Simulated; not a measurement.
## Charge transition levels of Al started in the widest void in diamond

Supercell of 65 atoms (a = 7.108 Å, b = 7.108 Å, c = 7.108 Å, α = 90.00°, β = 90.00°, γ = 90.00°), the single k point (¼, ¼, ¼) without its symmetry partners, the program with PAW and plane waves, without spin–orbit coupling. Each charge state was relaxed with PBEsol; where several starts ran, each row takes the lowest. The valence top and gap of the host come from its small cell on a dense mesh, with the band extrema sought between the mesh points, lined up by the mean potential. Energies hold the monopole and alignment terms (assumed dielectric constant 5.7) and put the Fermi level at the host's valence top.

PBEsol (host gap 4.03 eV):

| charge | energy less that of q = +2 (eV) | moment (μB) | nearest atoms to the placed atom or the middle of the vacant sites (Å) |
| --- | --- | --- | --- |
| +2 | 0.000 | 1.0 | C 1.69, C 1.73, C 1.78, C 1.78 |
| +1 | 0.899 | 0 (no spin) | C 1.68, C 1.74, C 1.74, C 1.82 |
| 0 | 3.355 | 1.0 | C 1.75, C 1.79, C 1.80, C 1.81 |

Problem. Where do the PBEsol transition levels lie? A level (q/q′) is [E(q′) − E(q)]/(q − q′).

Solution. Among the charges computed, from the valence top: (+2/+1) at 0.90 eV; (+1/0) at 2.46 eV.

Each state relaxed from few starts and may have missed a lower structure; the structure can change with the charge, also beyond the atoms listed.

Among the charges computed, aluminium added to the diamond lattice behaves as a deep double donor: +2 is lowest for Fermi levels below 0.90 eV, +1 from there to 2.46 eV, and the neutral state above. The likely reason is that an added atom, unlike a substitutional one, need not give its valence electrons to four host bonds. Electropositive aluminium can therefore release them, whereas on a carbon site it is one electron short and acts as an acceptor. With the Fermi level near the valence top, the added atom would take up holes and so compensate acceptors. The (+1/0) level lies too far below the conduction band for useful n-type conduction, and the computed gap is itself smaller than diamond's known gap, as expected of a semilocal functional. The nearest Al–C distances are short for such bonds in all three states, which suggests strong compression by the stiff host. Whether +3 takes over close to the valence top, as three valence electrons might allow, remains open.

Wall-clock times, where recorded: PBEsol single point (2 runs), 0.7 to 2 s each on 7 to 8 threads, plus one NVIDIA GB300 GPU for one of the runs; PBEsol relaxation (3 runs, 65 atoms), 20 to 80 s each on 7 to 8 threads, plus one NVIDIA GB300 GPU for 2 of the runs. They ran on 7 to 8 threads of Arm Neoverse V2, plus one NVIDIA GB300 GPU for 3 of the runs. This isn't a like-for-like benchmark. The machines were shared, so the times are rough. The program was a development build.
